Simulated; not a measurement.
**One input, then a changed one: ZrB**

First run: DFT, r2SCAN, PAW with the program's default frozen-core files, scalar-relativistic.

Command: `dft run input.yaml --threads 1 --pin off --max-ram 2048MiB --backend cpu --events-out ev --progress --plain --runs-dir out` It took 5.6 s on 1 thread of INTEL(R) XEON(R) PLATINUM 8581C CPU @ 2.30GHz (Emerald Rapids), on a shared host, peak memory 0.51 GiB.

```yaml
crystal:
  lattice:
    - [0.0, 2.4558621055, 2.4558621055]
    - [2.4558621055, 0.0, 2.4558621055]
    - [2.4558621055, 2.4558621055, 0.0]
  atoms:
    - { symbol: Zr, position: [0.0, 0.0, 0.0] }
    - { symbol: B, position: [0.5, 0.5, 0.5] }
kpoints:
  mp_grid: { grid: [15, 15, 15] }
scf:
  occupations: { method: fermi_dirac, width: 0.05 }
hamiltonian:
  xc: r2scan
  pseudopotentials: { kind: paw }
output:
  forces: true
  stress: true
  eigenvalues: true
  efg: { contact_densities: true }
  populations: true
  write_density: true
  write_potential: true
  elf: true
  volumetric_format: npy
```

The cell comes from a relaxation on PAW files under the same functional, begun from a database entry that needn't be the ground state.

It converges in 6 SCF iterations at a pressure of 0.00 GPa, cutoff 500 eV.

The input is then changed:

```diff
   pseudopotentials: { kind: paw }
+  dispersion: d3bj
+  hubbard: { sites: [{ species: Zr, l: d, u_eff: 5.0 }], double_counting: fll }
 output:
   populations: true
-  write_density: true
-  write_potential: true
-  elf: true
-  volumetric_format: npy
+accuracy: low
```

Predict the outcome of the changed run.

It converges in 8 SCF iterations at a pressure of 6.39 GPa, cutoff 500 eV. More than one line changes, and not each need have an effect. Some of the changed settings are coarser than converged work would use. Results part of its log:
```
Warning: the engine holds no damping parameters fitted to this dispersion correction and functional, so the run takes those fitted to r2scan beside the three-body term, which d3bj leaves out (hamiltonian.dispersion, under Limitations)
SCF 1 converged in 8 iterations: F = -4348.001973 eV  dr2 = 5.14e-9
  greatest PAW one-centre occupation: 0.988 electrons in one spin orbital (limit 2), on the Zr atom at site 0 (counted from 0), in its partial waves of l = 0
SCF converged after 8 iterations
Free energy (F): -4348.001973 eV
Harris-Foulkes:  -4348.001973 eV  (|F-HF|=1.46e-9)
Internal energy: -4347.992306 eV  (E = F + TS)
E sigma→0 (E₀):  -4347.997140 eV
Entropy (-TS):   -0.009667 eV (-4.834 meV/atom)
Fermi energy:    12.793438 eV
--- Per-component energies (eV) ---
  E_band       = -93.343945
  E_kinetic    = 379.575811
  E_local      = -636.420274  (includes V_loc(G=0)·N_el)
  E_nonlocal   = 89.683564
  E_hartree    = 196.100019
  E_xc         = -187.255925
  E_vxc        = -252.047518  (∫ρ·V_xc dr)
  E_hubbard    = 4.511154  (on-site DFT+U / exact-exchange correction)
  E_vhub       = 2.408258  (the Hubbard potential's part of the band-sum identity)
  E_paw        = -3050.364766  (= ΣΔE_a)
  E_vpaw       = -82.848492  (= ΣTr[D̂ρ^β])
  E_aug_tail   = 0.000009  (compensation charges beyond the density's cutoff)
  E_vtau       = 14.106318  (kinetic-family band-sum trace: ∫τ·v_τ [+ j·A + Jᵃ·Aᵃ] dr)
  E_ewald      = -1143.277410
  E_disp       = -0.361304  (pairwise vdW)
[... lines left out ...]
--- Forces (eV/Å), atoms counted from 1 ---
  atom   1  Zr    -0.00000000     0.00000000    -0.00000000
  atom   2  B      0.00000000    -0.00000000    -0.00000000
  max |Σ_I F_I| component: 3.55e-30 eV/Å
--- Stress (GPa, compression-positive) ---
        6.386600      -0.000000       0.000000
       -0.000000       6.386600       0.000000
        0.000000       0.000000       6.386600
  P = ⅓ Tr σ = 6.3866 GPa (63.866 kbar)
--- PAW observables at the nuclei: V_zz in 10²¹ V/m², potentials from the cell's mean, atoms counted from 1 ---
  atom   1  Zr V_zz =    +0.000000   η = 0.0000   by run symmetry: forbidden
            electrostatic potential = -5926.397200 V   contact ρ = 490169.189830 e/Å³
  atom   2  B  V_zz =    +0.000000   η = 0.0000   by run symmetry: forbidden
            electrostatic potential = -331.803467 V   contact ρ = 486.767501 e/Å³
--- Band table (eV; the first three rows and the last of 120) ---
  k-point 0: bands = ["-37.4482", "-14.5322", "-14.5322", "-14.5322", "3.7235", "15.6014", "15.6014", "15.6189", "15.6189", "15.6189", "16.0836", "16.0836"]
  k-point 1: bands = ["-37.4456", "-14.5562", "-14.5344", "-14.5344", "3.8272", "14.7425", "14.7425", "14.9469", "15.7062", "15.7062", "16.5466", "17.0594"]
  k-point 2: bands = ["-37.4378", "-14.6237", "-14.5409", "-14.5409", "4.1320", "13.8095", "13.8095", "13.9613", "15.9697", "15.9697", "16.9782", "18.3301"]
  k-point 119: bands = ["-37.3689", "-14.8710", "-14.8497", "-14.7148", "6.7457", "11.3124", "11.6731", "11.8760", "17.5356", "18.0933", "19.4855", "19.6419"]
Occupation matrices written to <dir>
--- Löwdin populations: 2 sites ---
  site symbol       q [e]
     0     Zr     11.0295
     1      B      3.9300
  spilling = 0.002696 (of n_electrons = 15.000000)
settings of this run that can trade accuracy for cost: accuracy: low. Do not mix this run's numbers with those of runs without the same settings; the input reference describes each key
```
